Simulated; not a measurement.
Computed with an electronic-structure code, DFT PBE, scalar-relativistic, plane waves, PAW. All cells share a 420 eV cutoff and Γ-centred k meshes spaced at most about 0.3 Å⁻¹ (about 0.25 or finer for metals, 2π included). No spin polarisation.

These are static total energies at zero pressure.

Question: Order these relaxed structures of Be4Se by energy, lowest first, with the energy over the lowest of them.
A.

```
CELL_PARAMETERS angstrom
4.23488 0.00000 0.00000
0.00000 4.23488 0.00000
0.00000 0.00000 5.35136
ATOMIC_POSITIONS crystal
Be 0.25276 0.00000 0.85113
Be 0.74724 0.00000 0.85113
Be 0.00000 0.74724 0.14887
Be 0.00000 0.25276 0.14887
Se 0.00000 0.00000 0.50000
```

B.

```
CELL_PARAMETERS angstrom
3.99993 0.00000 0.00000
0.00000 3.99993 0.00000
0.00000 0.00000 3.99993
ATOMIC_POSITIONS crystal
Be 0.30864 0.30864 0.30864
Be 0.69136 0.69136 0.30864
Be 0.69136 0.30864 0.69136
Be 0.30864 0.69136 0.69136
Se 0.00000 0.00000 0.00000
```

Answer: B (0 meV/atom), A (187 meV/atom). Forms: B P-43m; A P-4m2. Counting Be atoms around Se (those within 1.25 times the shortest such distance or 1.15 times the sum of covalent radii, 1.27 where that leaves under three): B has Se 4; A has Se 4. Both come from invented guesses. Shaken at random and relaxed again, A falls into a cell with space group C222_1 (No. 20), 0.31 eV/atom lower and the lowest form computed, so it is a saddle point or a shallow minimum. Even the lowest of the cells shown lies +0.40 eV/atom against the elements.

Cells without such a test can be saddle points. Some candidate types were left out of the draw beforehand, so a known form may be missing.
